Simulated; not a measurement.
# Forms of Al2BN3: one energy to predict

Method: DFT PBE, scalar-relativistic, plane waves, PAW. All cells share a 420 eV cutoff and Γ-centred k meshes spaced at most about 0.3 Å⁻¹ (2π included). No spin polarisation.

All energies are static (0 K, no zero-point motion). Rows are sorted by volume; energies count from the lowest form computed. Coordination counts N atoms around Al and B (those within 1.25 times the shortest such distance or 1.15 times the sum of covalent radii; a plus sign parts nearer from farther groups). The table shows 5 of 11 forms computed.

| row | form | source | atoms | coordination | V (Å³/atom) | gap on mesh (eV) | ΔE (meV/atom) |
| --- | --- | --- | --- | --- | --- | --- | --- |
| 1 | I-4m2 | invented | 6 | Al 4, B 4 | 9.0 | 2.99 | 84 |
| 2 | P6_3/mmc | invented | 12 | Al 3+1, B 3+2 | 9.0 | 1.83 | ? |
| 3 | P3m1 | invented | 6 | Al 4, B 1+3 | 9.1 | 3.10 | 105 |
| 4 | P6_3mc | invented | 12 | Al 4, B 1+3 | 9.2 | 4.32 | 99 |
| 5 | Cm | invented | 6 | Al 4, B 3 | 9.7 | 2.85 | 0 |

The cell of row 2:

```
Al B N
1.0
     3.11823    0.00000    0.00000
    -1.55911    2.70046    0.00000
     0.00000    0.00000   12.86668
Al B N
4 2 6
Direct
  0.33333 0.66667 0.09119
  0.33333 0.66667 0.40881
  0.66667 0.33333 0.59119
  0.66667 0.33333 0.90881
  0.33333 0.66667 0.75000
  0.66667 0.33333 0.25000
  0.33333 0.66667 0.25000
  0.33333 0.66667 0.58914
  0.33333 0.66667 0.91086
  0.66667 0.33333 0.08914
  0.66667 0.33333 0.41086
  0.66667 0.33333 0.75000
```

Q: Estimate the missing energy, and say where the row ranks.

A: 0.50 eV/atom, which puts it above row 3, the highest in the table. Counting N atoms around Al and B, row 2 has Al 3+1, B 3+2 and the lowest form (row 5) has Al 4, B 3.

An observed structure of this formula, if there is one, may be missing.

Kohn–Sham gaps at this level usually fall short of measured ones. Cells relaxed within their symmetry can be saddle points. Some types were kept out of the candidates beforehand, so the set may lack a known form.
